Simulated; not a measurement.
Theory: DFT PBE, scalar-relativistic, plane waves, PAW. All cells share a 420 eV cutoff and Γ-centred k meshes spaced at most about 0.3 Å⁻¹ (about 0.25 or finer for metals, 2π included). No spin polarisation.

All energies are static (0 K, no zero-point motion).

Compare these two cells of Sn₃GeSe₄, each relaxed at this level.

A.

```yaml
crystal:
  lattice:
    - [4.22225, -5.96723, 0.00000]
    - [4.22225, 5.96723, 0.00000]
    - [0.00000, 0.00000, 4.21681]
  atoms:
    - { symbol: Sn, position: [0.00000, 0.50000, 0.50000] }
    - { symbol: Sn, position: [0.50000, 0.00000, 0.50000] }
    - { symbol: Sn, position: [0.50000, 0.50000, 0.00000] }
    - { symbol: Ge, position: [0.00000, 0.00000, 0.00000] }
    - { symbol: Se, position: [0.75585, 0.24415, 0.00000] }
    - { symbol: Se, position: [0.76169, 0.76169, 0.50000] }
    - { symbol: Se, position: [0.23831, 0.23831, 0.50000] }
    - { symbol: Se, position: [0.24415, 0.75585, 0.00000] }
```

B.

```yaml
crystal:
  lattice:
    - [5.97161, 0.00000, 0.00000]
    - [0.00000, 5.97161, 0.00000]
    - [0.00000, 0.00000, 5.97161]
  atoms:
    - { symbol: Sn, position: [0.50000, 0.00000, 0.50000] }
    - { symbol: Sn, position: [0.00000, 0.50000, 0.50000] }
    - { symbol: Sn, position: [0.50000, 0.50000, 0.00000] }
    - { symbol: Ge, position: [0.00000, 0.00000, 0.00000] }
    - { symbol: Se, position: [0.50000, 0.50000, 0.50000] }
    - { symbol: Se, position: [0.00000, 0.50000, 0.00000] }
    - { symbol: Se, position: [0.50000, 0.00000, 0.00000] }
    - { symbol: Se, position: [0.00000, 0.00000, 0.50000] }
```

Question: Which arrangement of the elements on these sites is preferred, and by what margin?

Answer: A is lower, by 10 meV/atom. The two share one framework of sites and differ in which element sits where. A has Sn and Ge ordered on rock salt sites, space group Cmmm (No. 65), 26.6 Å³/atom and no gap on its mesh; B has Sn and Ge ordered on rock salt sites, space group Pm-3m (No. 221), 26.6 Å³/atom and no gap. Counting Se atoms around Ge and Sn (those within 1.25 times the shortest such distance or 1.15 times the sum of covalent radii; the shortest distance is added where it is long for a bond), A has Sn 6, Ge 6 from 2.9 Å and B has Sn 6, Ge 6 from 3.0 Å. In A, Sn on a site of symmetry 2/m has 6 Se at 2.98–2.99 Å; Ge has 6 Se at 2.91 Å; Se on a site of symmetry m2m has 1 Ge at 2.91 Å and 5 Sn at 2.98–3.05 Å; 2 more sites not described. In B, around Sn lie 6 Se at 2.99 Å; Ge has 6 Se at 2.99 Å; around Se on a site of symmetry m-3m lie 6 Sn at 2.99 Å; 1 more site not described. Both come from invented guesses. Shaken at random and relaxed again, A falls into a cell with Sn and Ge ordered on rock salt sites, space group Pm (No. 6), 9 meV/atom lower and the lowest form computed, so it is a saddle point or a shallow minimum.

For metals, differences of a few meV/atom aren't resolved. The zero gap of Cmmm, Pm-3m may come from the functional, which often closes small gaps. Cells without such a test can be saddle points.
